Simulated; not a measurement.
Computed with DFT PBE, scalar-relativistic, plane waves, PAW. All cells share a 420 eV cutoff and Γ-centred k meshes spaced at most about 0.3 Å⁻¹ (about 0.25 or finer for metals, 2π included). No spin polarisation.

Each guess is relaxed in cell and atoms at zero pressure, on a coarse mesh first where it starts far from rest and then on a converged one. The steps can't lower the symmetry of the start, but it can rise. Energies are static (0 K, no zero-point motion).

Two unrelaxed guesses for Mg₃Te₂O:

A.

```cif
data_structure
_symmetry_space_group_name_H-M 'P-3m1'
_symmetry_Int_Tables_number 164
_cell_length_a 4.1726
_cell_length_b 4.1726
_cell_length_c 7.3270
_cell_angle_alpha 90.000
_cell_angle_beta 90.000
_cell_angle_gamma 120.000
_cell_volume 110.47
loop_
_atom_site_label
_atom_site_type_symbol
_atom_site_symmetry_multiplicity
_atom_site_Wyckoff_symbol
_atom_site_fract_x
_atom_site_fract_y
_atom_site_fract_z
_atom_site_occupancy
Mg1 Mg 2 d 0.66667 0.33333 0.85048 1
Mg2 Mg 1 a 0.00000 0.00000 0.00000 1
Te1 Te 2 d 0.66667 0.33333 0.18576 1
O1 O 1 b 0.00000 0.00000 0.50000 1
```

B.

```cif
data_structure
_symmetry_space_group_name_H-M 'P6/mmm'
_symmetry_Int_Tables_number 191
_cell_length_a 5.8164
_cell_length_b 5.8164
_cell_length_c 4.5126
_cell_angle_alpha 90.000
_cell_angle_beta 90.000
_cell_angle_gamma 120.000
_cell_volume 132.21
loop_
_atom_site_label
_atom_site_type_symbol
_atom_site_symmetry_multiplicity
_atom_site_Wyckoff_symbol
_atom_site_fract_x
_atom_site_fract_y
_atom_site_fract_z
_atom_site_occupancy
Mg1 Mg 3 g 0.50000 0.00000 0.50000 1
Te1 Te 2 c 0.33333 0.66667 0.00000 1
O1 O 1 a 0.00000 0.00000 0.00000 1
```

Problem. Where do they end, and which end is lower?

Solution. A ends lower, by 1.06 eV/atom. A: P-3m1 at 18.4 Å³/atom → P-3m1 at 20.6 Å³/atom; B: P6/mmm at 22.0 Å³/atom → P6/mmm at 29.5 Å³/atom. Counting O or Te atoms around Mg (for each partner element, those within 1.25 times its shortest distance or 1.15 times the sum of covalent radii, where it is the nearest in units of that sum or under 1.3; a plus sign parts groups by distance over the sum of covalent radii; a slash parts the counts of unlike sites), the end of A has Mg 3+3/6 and the end of B has Mg 4. End of A. Conventional cell: a = 3.873 Å, c = 9.503 Å. Around Mg on a site of symmetry 3m lie 3 O at 2.50 Å, 3 Te at 2.89 Å and 3 Mg at 3.15 Å; Te is surrounded by 6 Mg at 2.87–2.89 Å; O has 6 Mg at 2.50 Å; 1 more site not described. End of B. Conventional cell: a = 7.176 Å, c = 3.966 Å. Around Mg lie 4 Te at 2.87 Å, 4 Mg at 3.59 Å, 2 Mg at 3.97 Å and 4 O at 4.10 Å; around Te lie 6 Mg at 2.87 Å, 5 Te at 3.97–4.14 Å and 3 O at 4.14 Å; O is surrounded by 2 O at 3.97 Å, 12 Mg at 4.10 Å and 6 Te at 4.14 Å (long against the sum of covalent radii).

Ends held by symmetry can be saddle points. Neither end is the lowest form computed: that has space group Cmcm (No. 63) and lies 0.41 eV/atom below the better end. These runs have no spin–orbit coupling, which can matter for Te. O stands nearly free of neighbours here, and without spin polarisation the energy of such atoms comes out too high. Some types were kept out of the candidates beforehand, so the set may lack a known form.
